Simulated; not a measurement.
MgHgO2 as one 4-atom ordering (P-4m2) on the zincblende lattice at its r2SCAN geometry, run at 2 levels of theory. Spin-unpolarised throughout. Whether this structure exists isn't addressed.

The r2SCAN input:
```yaml
crystal:
  lattice:
    - [3.3878490456, 0.0, 0.0]
    - [0.0, 3.3878490456, 0.0]
    - [0.0, 0.0, 5.0394991148]
  atoms:
    - { symbol: Mg, position: [0.0, 0.0, 0.0] }
    - { symbol: O, position: [0.0, 0.5, 0.2023172949] }
    - { symbol: Hg, position: [0.5, 0.5, 0.5] }
    - { symbol: O, position: [0.5, 0.0, 0.7976827051] }
kpoints:
  mp_grid: { grid: [8, 8, 6] }
  band_path:
    path:
      - [0.0, 0.0, 0.0]
      - [0.0, 0.5, 0.0]
      - [0.5, 0.5, 0.0]
      - [0.0, 0.0, 0.5]
      - [0.0, 0.5, 0.5]
      - [0.5, 0.5, 0.5]
    npoints: 1
hamiltonian:
  xc: r2scan
scf:
  occupations: { method: fermi_dirac, width: 0.02 }
  n_extra_bands: 5
output:
  forces: true
  stress: true
  eigenvalues: true
  write_density: true
  write_potential: true
  elf: true
  volumetric_format: npy
```

Main results, then, where recorded, the levels near the gap in eV from the Fermi energy (columns number the bands from 0), one row a point of the path (Γ, X, M, Z, R, A):
```
Crystal: 4 atoms, lattice volume = 57.841 Å³
Symmetry: 8 space group operations
Space group: P-4m2 (ITA 115)
```
```
Basis set: ecut = 500 eV, 1483 PW (Γ)
Bands: 26, of which v1, the nominal top of the filled ones, is band 21 counted from 1 (20 counted from 0)
k-points: 60 of 384 (time reversal used)
Free energy (F): -16892.278504 eV
Fermi energy:    7.917082 eV
--- Forces (eV/Å), atoms counted from 1 ---
  atom   1  Mg      0.00000      0.00000      0.00000
  atom   2  O       0.00000      0.00000      0.00306
  atom   3  Hg      0.00000      0.00000      0.00000
  atom   4  O       0.00000      0.00000    -0.00306
--- Stress (GPa, compression-positive) ---
       -0.000622       0.000000       0.000000
        0.000000      -0.000622       0.000000
        0.000000       0.000000       0.042591
  P = ⅓ Tr σ = 0.0138 GPa (0.138 kbar)
```
```tsv
band_17	band_18	band_19	band_20	band_21	band_22	band_23
-2.188	-1.159	-0.165	-0.165	0.141	6.366	9.691
-1.938	-1.728	-1.548	-0.491	3.805	5.264	9.758
-2.292	-1.735	-1.559	-1.559	5.448	5.507	5.507
-1.851	-1.645	-0.440	-0.440	2.331	4.668	9.934
-1.562	-1.004	-0.897	-0.376	3.220	5.450	8.350
-2.626	-2.079	-2.079	-1.719	5.745	7.074	7.074
```

r2SCAN gives a direct gap of 0.31 eV at Γ.

Problem. Another run on the same cell gave
```
Basis set: ecut = 420 eV, 1109 PW (Γ)
Bands: 26, of which v1, the nominal top of the filled ones, is band 21 counted from 1 (20 counted from 0)
k-points: 30 of 144 (time reversal used)
hybrid outer 1: dexx = +2.141e-2 eV, tail = 7.76e-5 eV
hybrid outer 2: dexx = +7.058e-7 eV, tail = 3.43e-8 eV, Δε = 1.96e-3 eV, ΔF = 1.95e-2 eV/Å
hybrid outer 3: dexx = +8.428e-10 eV, tail = 1.08e-9 eV, Δε = 2.60e-4 eV, ΔF = 1.01e-4 eV/Å
Free energy (F): -16875.656728 eV
Fermi energy:    7.726207 eV
--- Forces (eV/Å), atoms counted from 1 ---
  atom   1  Mg      0.00000      0.00000      0.00000
  atom   2  O       0.00000      0.00000      0.23617
  atom   3  Hg      0.00000      0.00000      0.00000
  atom   4  O       0.00000      0.00000    -0.23617
--- Stress (GPa, compression-positive) ---
       -0.242957       0.000000       0.000000
        0.000000      -0.242957       0.000000
        0.000000       0.000000      -1.081905
  P = ⅓ Tr σ = -0.5226 GPa (-5.226 kbar)
```
```tsv
band_17	band_18	band_19	band_20	band_21	band_22	band_23
-2.819	-1.610	-0.613	-0.613	0.597	6.825	10.364
-2.488	-2.299	-2.179	-0.936	4.528	5.753	10.283
-2.954	-2.245	-2.084	-2.084	5.907	5.907	6.302
-2.475	-2.164	-0.901	-0.901	2.943	5.081	10.467
-2.194	-1.542	-1.366	-0.817	3.917	5.944	8.936
-3.204	-2.617	-2.617	-2.386	6.626	7.575	7.575
```
Which level of theory and mesh gave it?

Solution. It is HSE06, judged by the exchange loop and the size of the gap (a near hybrid could fit too), on 6×6×4; the blocks that differ from the first input, but for the band path:
```yaml
kpoints:
  mp_grid: { grid: [6, 6, 4] }
hamiltonian:
  xc: hse06
```
With HSE06 the gap is 1.21 eV and direct, at Γ. With the atoms held, the mean pressure is -0.5 GPa (compression positive). The stress of a hybrid is loosely converged here.

Small level splittings and stresses of the hybrids carry the error of their coarser meshes.

Totals of different functionals can't be compared.

Spin-orbit coupling is left out; in compounds of Pb, Bi, Tl or Hg it can lower a gap by up to about 1 eV, split its edges or invert the bands.

The meshes of the hybrids are coarse, so their gaps aren't converged to the digits shown.

Cost: 5 timed runs behind this (inputs of 4 atoms) took 7.9 to 94 s of wall time each (median 34 s), on 2 threads of Arm Neoverse V1. Of these: r2SCAN single point, 15 s; r2SCAN relaxation, 34 s; HSE06 single point, 94 s. Launch command: `dft run input.yaml --threads 2 --pin off --max-ram 2211MiB --backend cpu --events-out ev --progress --plain --runs-dir out`. This isn't a like-for-like benchmark. The hosts were shared with other jobs. The program was a development build.
